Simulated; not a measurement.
The calculation used an electronic-structure code, DFT PBE, scalar-relativistic, plane waves, PAW. All cells share a 420 eV cutoff and Γ-centred k meshes spaced about 0.3 Å⁻¹ or finer (0.25 for metals, 2π included). No spin polarisation in the final relaxations.

All energies are static (0 K, no zero-point motion). All come from trial cells, and lower structures may exist.

**Question.** Order these relaxed structures of Sn₄P by energy, lowest first, with the energy over the lowest of them.
A. Space group P-3m1 (No. 164), trigonal, a = 4.203 Å, c = 18.275 Å. Sn on its first site is surrounded by 3 P at 2.73 Å and 3 Sn at 3.24 Å; Sn on its second site has 3 Sn at 3.03 Å and 3 Sn at 3.24 Å; Sn on its third site is surrounded by 6 Sn at 3.03–3.05 Å; around P lie 1 P at 2.18 Å and 3 Sn at 2.73 Å; 1 more site not described.
B. Space group I4/m (No. 87), tetragonal, a = 8.349 Å, c = 3.674 Å. Sn has 2 P at 2.93 Å and 6 Sn at 3.24–3.37 Å; around P lie 8 Sn at 2.93 Å.
C. Space group P-3m1 (No. 164), trigonal, a = 4.082 Å, c = 9.337 Å. Sn on its first site has 3 P at 2.82 Å and 3 Sn at 3.22 Å; Sn on its second site has 3 Sn at 2.99 Å and 3 Sn at 3.22 Å; P has 6 Sn at 2.82 Å.
D. Space group I4/mmm (No. 139), tetragonal, a = 5.573 Å, c = 8.650 Å. Sn on a site of symmetry mmm is surrounded by 2 P at 2.79 Å and 4 Sn at 3.23 Å; Sn on a site of symmetry 4mm has 1 P at 2.68 Å and 5 Sn at 3.23–3.29 Å; around P lie 6 Sn at 2.68–2.79 Å.

**Answer.** C (0 meV/atom), A (12 meV/atom), B (57 meV/atom), D (79 meV/atom). Forms: C P-3m1; A P-3m1; B Sn and P ordered on bcc sites, I4/m; D I4/mmm. Counting Sn atoms around P (those within 1.25 times the shortest such distance or 1.15 times the sum of covalent radii; the shortest distance is added where it exceeds 1.18 times the sum of covalent radii): C has P 6; A has P 3; B has P 8 from 2.9 Å; D has P 6. A holds P–P pairs (shortest 2.18 Å) (bonds between like non-metal atoms; other contacts aren't counted). Even the lowest lies +0.05 eV/atom against the elements.

The k mesh leaves some 4 meV/atom of noise in the energy of each metallic cell. A magnetic state wasn't ruled out in cells without spin, among them P-3m1 at 26.9 Å³/atom, I4/m, I4/mmm. Cells relaxed within their symmetry can be saddle points. Some types were kept out of the candidates beforehand, so the set may lack a known form.

Run times: 8 of the runs behind this (PBE cell relaxation; inputs of 5 to 10 atoms) needed 14 s to 5.1 min of wall time each (median 63 s), on one thread of Intel Xeon at 2.7 GHz. Launch command: `dft run input.yaml --threads 1 --pin off --max-ram 2560MiB --backend cpu --events-out ev --progress --plain --runs-dir out`. The hosts were shared with other jobs. The program was a development build.
